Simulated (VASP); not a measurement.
# Settings for CoO: magnetic anisotropy

CoO, R3m (no. 160), 2 atoms in the cell. PBE, DFT+U, spin-orbit coupling, magnetic anisotropy; PAW potentials Co, O (PBE set). VASP 6.6.1.

Wanted: anisotropy within 0.03 meV per magnetic atom.

U: 3 eV on Co d; LDAUTYPE: 2.

POSCAR:
```
CoO
1.0
    1.6022198417      0.9250420569      2.5664708903
   -1.6022198417      0.9250420569      2.5664708903
    0.0000000000     -1.8500841138      2.5664708903
Co O
1 1
Direct
    0.9989783200      0.9989783200      0.9989783200
    0.7510210300      0.7510210300      0.7510210300
```

The series start from Method: self-consistent; Symmetry (ISYM): -1; SCF threshold (eV): 1e-7; Cutoff (eV): 430; k-point spacing (1/Å): 0.38; Smearing width (eV): 0.05. Each series keeps the choices made before it, and each single choice may use up half of a tolerance. Times cover all steps of a run.

## Method

| Method | Anisotropy, largest deviation (meV per magnetic atom) |
|---|---|
| self-consistent | 0.000 |
| fixed density | 0.061 |

Chosen: self-consistent.

## Symmetry (ISYM)

| Symmetry (ISYM) | Anisotropy, largest deviation (meV per magnetic atom) |
|---|---|
| -1 | 0.000 |
| 2 | 0.000 |

Chosen: 2; it ran faster than the first row here, though the host's load varied.

## SCF threshold (eV)

| SCF threshold (eV) | Anisotropy, largest deviation (meV per magnetic atom) |
|---|---|
| 1e-5 | 0.002 |
| 1e-6 | 0.000 |
| 1e-7 | 0.000 |
| 1e-8 (reference) | 0.000 |

Chosen: 1e-5, the loosest value from which every tighter one stays within half of the tolerance.

## Cutoff (eV)

| Cutoff (eV) | Anisotropy, largest deviation (meV per magnetic atom) |
|---|---|
| 300 | 0.001 |
| 360 | 0.001 |
| 430 | 0.003 |
| 520 | 0.001 |
| 600 (reference) | 0.000 |

Chosen: 300.

## k-point spacing (1/Å)

| k-point spacing (1/Å) | Anisotropy, largest deviation (meV per magnetic atom) |
|---|---|
| 0.5 | 0.002 |
| 0.38 | 0.002 |
| 0.28 | 0.000 |
| 0.21 (reference) | 0.000 |

Chosen: 0.5.

## Smearing width (eV)

| Smearing width (eV) | Anisotropy, largest deviation (meV per magnetic atom) | Time (s) |
|---|---|---|
| 0.2 | 0.001 | 62 |
| 0.1 | 0.002 | 60 |
| 0.05 | 0.000 | 59 |
| 0.02 (reference) | 0.000 | 56 |

Chosen: 0.2.

These runs use the 5 × 5 × 5 mesh, and narrower widths need denser meshes.

## All choices together

| Input | Anisotropy, largest deviation (meV per magnetic atom) |
|---|---|
| settings of an ordinary ground state (naive) | 0.001 |
| chosen settings | 0.000 |
| reference settings throughout | 0.000 |

The tolerance is met.

Values of the reference run: Anisotropy: 0, 0.1109 meV per magnetic atom, against the first axis.

## The input

INCAR.step1:
```
SYSTEM = CoO
PREC = Accurate
ENCUT = 300
EDIFF = 1E-5
NELM = 200
ALGO = Normal
ISMEAR = 0
SIGMA = 0.2
LREAL = .False.
LASPH = .True.
LMAXMIX = 4
LORBIT = 11
LWAVE = .False.
LCHARG = .True.
GGA = PE
GGA_COMPAT = .False.
ISYM = 2
LDAU = .True.
LDAUTYPE = 2
LDAUL = 2 -1
LDAUU = 3 0
LDAUJ = 0 0
LDAUPRINT = 1
ISPIN = 2
MAGMOM = 3 0
NBANDS = 16
```

INCAR.step2, as INCAR.step1 but for:
```
- ALGO = Normal
- LCHARG = .True.
- ISPIN = 2
- MAGMOM = 3 0
- NBANDS = 16
+ ALGO = All
+ LCHARG = .False.
+ LSORBIT = .True.
+ LORBMOM = .True.
+ MAGMOM = 0 0 3 0 0 0
+ SAXIS = 0 0 1
+ ICHARG = 1
+ NBANDS = 31
```

INCAR.step3, as INCAR.step2 but for:
```
- SAXIS = 0 0 1
+ SAXIS = 1 0 0
```

KPOINTS:
```
Automatic mesh
0
Gamma
  5 5 5
  0 0 0
```

Commands (each step's output is kept before the next begins):
```
cat potpaw_PBE.64/Co/POTCAR potpaw_PBE.64/O/POTCAR > POTCAR
cp INCAR.step1 INCAR
mpirun -np 4 vasp_std > vasp.out
cp INCAR.step2 INCAR
mpirun -np 4 vasp_ncl > vasp.out
cp INCAR.step3 INCAR
mpirun -np 4 vasp_ncl > vasp.out
```

The naive input happens to agree within the tolerance here, in 215 s.

Limits: this is another structure than the stable one of the compound; the dipole interaction of the moments (shape anisotropy) isn't included; these are results with U (3 eV on Co d).

The chosen input took VASP 6.6.1 62 s on 4 cores (Intel Xeon Platinum 8259CL @ 2.50GHz (Skylake/Cascade Lake)), a shared host.

## An input that fails: too few bands

VASP's message: The number of bands is not sufficient to hold all electrons. I am sorry, but this calculation does not make sense. If you want to calculate only selected states, you need to set either EFERMI or EREF. EREF specifies around which energy states are supposed to be calculated. I found NBANDS = 12, NELECT = ….

Directions run: 2 becomes 0.

Changes against the starting input:
```
(step 2)
- NELM = 200
- NBANDS = 31
+ NELM = 60
+ NBANDS = 12
```
